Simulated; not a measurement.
Free-standing sheet of PbO (a trial structure of the puckered type):

```yaml
crystal:
  lattice:
    - [3.61293, 0.00000, 0.00000]
    - [0.00000, 3.54127, 0.00000]
    - [0.00000, 0.00000, 30.00000]
  periodic: [true, true, false]
  atoms:
    - { symbol: Pb, position: [0.07217, 0.25000, 0.54614] }
    - { symbol: Pb, position: [0.57217, 0.75000, 0.45386] }
    - { symbol: O, position: [0.48783, 0.75000, 0.52797] }
    - { symbol: O, position: [0.98783, 0.25000, 0.47203] }
```

All numbers below come from an electronic-structure code, DFT PBE+D3(BJ), scalar-relativistic, plane waves, PAW. Cutoff 420 eV; k points 6×6×1 on the computed 4-atom cell (Γ-centred); Gaussian smearing, width 0.02 eV; no spin polarisation. No periodic images along c.

Without a field its gap is 2.59 eV.

(1) An external electric field is applied along +c with the atoms held. How do the gap, the energy and the largest force respond?

Spin-orbit coupling is left out, which matters for the bands of heavy elements.

Answers

(1)
| field (V/Å) | gap | ΔE (meV/cell) | largest force (eV/Å) |
| --- | --- | --- | --- |
| -0.20 | 2.55 eV | -7.5 | 0.073 |
| +0.10 | 2.57 eV | -1.9 | 0.036 |
| +0.20 | 2.55 eV | -7.5 | 0.073 |
| +0.35 | 2.52 eV | -23.1 | 0.130 |

Wall times with 4 atoms in the input: PBE+D3(BJ) cell relaxation, 31 s; PBE+D3(BJ) single point (4 runs), 34 to 36 s each. They ran on one thread (processor not recorded). Launch command: `dft run input.yaml --threads 1 --pin off --max-ram 3072MiB --backend cpu --events-out ev --progress --plain --runs-dir out`. Each time covers all that its run computed. The program was a development build.
